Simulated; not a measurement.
## LaYF6 in 8 trial structures

LaYF6 was placed in 8 structures, borrowed from other compounds or built from prototypes, and relaxed with PBEsol and then r2SCAN+rVV10 in a PAW code, symmetry kept. Energies are static, from a final single point; gaps are the least over its mesh and special points. All cells are spin-unpolarised, without nuclear motion, and some may be hypothetical.

```
                 start  ends in  volume (Å³/atom)  energy, r2SCAN+rVV10 (meV/atom)  gap, r2SCAN+rVV10 (eV)    shaken (PBEsol)
 MgZrF6 type (No. 225)    Fm-3m             22.87                               77                    7.72  returns (8 atoms)
 LaAlH6 type (No. 166)     R-3m             14.00                              125                    5.53      falls 168 meV
 BaTiF6 type (No. 166)     R-3m             14.00                              125                    5.53      falls 168 meV
TaNbAl6 type (No. 123)   P4/mmm             11.26                               58                    5.42      falls 147 meV
 MgTiF6 type (No. 148)    Fm-3m             22.87                               77                    7.72  returns (8 atoms)
  KCrF6 type (No. 148)      R-3             12.16                               23                    6.06       falls 97 meV
  LaYMg6 type (No. 38)     Amm2             12.55                                0                    6.86       falls 15 meV
 ZrCrF6 type (No. 139)    Fm-3m             22.87                               77                    7.72  returns (8 atoms)
```
Energies count from the lowest cell; the last column tells what a randomly displaced small cell does when relaxed without symmetry, which tests only the distortions that fit it.

Of the symmetric cells the lowest is the one started from LaYMg6 type (No. 38), which ends in Amm2 (No. 38), 23 meV an atom below the next (KCrF6 type (No. 148)). PBEsol's relaxations put the cell from MgZrF6 type (No. 225) lowest instead. With PBEsol alone and the shaken cells counted, the lowest of the cells computed is the shaken one from TaNbAl6 type (No. 123) (P1), about 27 meV an atom below the lowest symmetric cell, that from MgZrF6 type (No. 225). Other structures, not tried here, could lie lower.

The start from ZrCrF6 type (No. 139), MgTiF6 type (No. 148) relaxes into the same structure as MgZrF6 type (No. 225). The start from LaAlH6 type (No. 166) relaxes into the same structure as BaTiF6 type (No. 166). The cells shaken are PBEsol's, whose volumes can differ from those tabled by ten per cent. The falls are PBEsol's, in meV an atom on the shaken cell's own mesh; a cell that falls isn't a minimum, and its place in the table may change once it distorts.

The cells in order of energy (the first three):
- LaYMg6 type (No. 38): Amm2, 12.55 Å³ an atom. Around La lie 9 F at 2.36–2.57 Å; around Y lie 9 F at 2.22–2.55 Å; around F lie 1 Y at 2.25 Å and 2 La at 2.51 Å; around F lie 1 Y at 2.29 Å and 2 La at 2.36 Å; around F lie 1 La at 2.47 Å and 2 Y at 2.55 Å; around F lie 2 Y at 2.22 Å and 1 La at 2.57 Å.
- KCrF6 type (No. 148): R-3, 12.16 Å³ an atom. La has 12 F at 2.57–2.62 Å; Y has 6 F at 2.22 Å; F has 1 Y at 2.22 Å and 2 La at 2.57–2.62 Å.
- TaNbAl6 type (No. 123): P4/mmm, 11.26 Å³ an atom. La is surrounded by 12 F at 2.52–2.64 Å; F is surrounded by 4 Y at 2.64 Å; F is surrounded by 4 La at 2.64 Å; F is surrounded by 2 Y at 2.42 Å and 2 La at 2.52 Å; Y is surrounded by 12 F at 2.42–2.64 Å.

The lowest symmetric cell:
```yaml
crystal:
  lattice:
    - [3.90933, 0.00000, 0.00000]
    - [0.00000, 3.48794, 3.68089]
    - [0.00000, -3.48794, 3.68089]
  atoms:
    - { symbol: La, position: [0.50000, 0.50980, 0.50980] }
    - { symbol: Y, position: [0.00000, 0.01807, 0.01807] }
    - { symbol: F, position: [0.00000, 0.81292, 0.42258] }
    - { symbol: F, position: [0.00000, 0.42258, 0.81292] }
    - { symbol: F, position: [0.00000, 0.32946, 0.32946] }
    - { symbol: F, position: [0.50000, 0.69651, 0.04984] }
    - { symbol: F, position: [0.50000, 0.04984, 0.69651] }
    - { symbol: F, position: [0.50000, 0.16081, 0.16081] }
```

Spin-orbit coupling is left out.

For some runs the program warns that the potential is rough where the density is thin, which bears on the empty states there.

Wall-clock times with 8 atoms in the input: r2SCAN+rVV10 single point (8 runs), 5.8 to 25 s each; r2SCAN+rVV10 relaxation (8 runs), 21 to 89 s each; PBEsol relaxation (16 runs), 8.7 s to 12 min each. They ran on 4 threads of various Arm Neoverse and Intel Xeon processors. Launch command: `dft run input.yaml --threads 4 --pin off --max-ram 4608MiB --backend cpu --events-out ev --progress --plain --runs-dir out`. This isn't a like-for-like benchmark. The hosts were shared, so the times are rough. The program was a development build.
